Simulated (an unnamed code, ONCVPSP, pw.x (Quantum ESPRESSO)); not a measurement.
## From atom to crystal: ONCV potential for arsenic

As, optimised norm-conserving Vanderbilt (ONCV), made with ONCVPSP 4.0.1.1 (patched build) (PBE, scalar-relativistic). Core [Ar] 3d10, reference 4s2 4p3. Waves: 4s: rc 1.50 bohr, ncon 5, nbas 9, qcut 4.3 1/bohr, 2 projectors, debl 2.6 Ha; 4p: rc 1.85 bohr, ncon 4, nbas 8, qcut 3.8 1/bohr, 2 projectors, debl 0.5 Ha; d scattering state at 0.31 Ha: rc 1.85 bohr, ncon 4, nbas 7, qcut 5.6 1/bohr, 1 projector. Local part: polynomial inside 1.35 bohr (lpopt 2, dvloc0 0 Ha). Core correction: Teter function fitted to the true core (icmod 2), fcfact 0.6.

Atomic tests: cutoffs needed: 9.9 Ha and 54 Ha (the cutoffs (Ha) at which the residual kinetic energy of the hardest occupied pseudo-wave falls to 1 and 0.1 mHa per electron); ghost test: no bound ghost flagged; GHOST(+) flagged for s at 146.9 eV; largest excitation error: -34 meV (all-electron minus pseudo) for 4s2 4p0, out of 4 test configurations.

Crystal test: fcc As in pw.x 7.5, no spin, 13³ k-points, Fermi–Dirac smearing 0.01 Ry, cutoffs 125/500 Ry. The reference is all-electron LAPW (unnamed code) with the same functional, mesh and smearing; V0 and B0 come from Birch–Murnaghan fits to the pressures at five volumes. Errors are pseudo minus all-electron; Δ is the rms difference of the E(V) curves that follow from these fits, minima aligned, over ±6 % about the mean V0. Mesh and smearing are coarse, so the numbers serve the comparison and aren't converged zero-temperature values; the lattice is a test structure that the element need not adopt.

All-electron: a0 = 4.263 Å (V0 = 19.37 Å³/atom), B0 = 77.8 GPa.

Q: How far does the potential miss the all-electron equation of state?

A: mean pressure error (GPa): -0.96; a0 (Å): 4.245; a0 error (%): -0.41; B0 error (%): +1.4; Δ (meV/atom): 4.1.

```csv
V (Å³/atom),P all-electron (GPa),P pseudo (GPa)
18.435,4.26,3.15
18.920,1.91,0.88
19.405,-0.16,-1.10
19.890,-1.97,-2.84
20.375,-3.54,-4.36
```

Q: At the middle volume, how do free energy and pressure move when the wave cutoff is lowered (ecutrho kept at four times it)?

A:

| cutoff (Ry) | shift of F (meV/atom) | shift of P (GPa) |
| --- | --- | --- |
| 56 | +27.7 | -0.07 |
| 75 | +15.0 | +0.07 |
| 100 | +8.5 | -0.14 |

The run at the middle volume (84 k-points, 6 iterations) took about 20 s on one core of a shared host (Intel(R) Xeon(R) 6975P-C, 192 threads, 378 GiB, load 96).
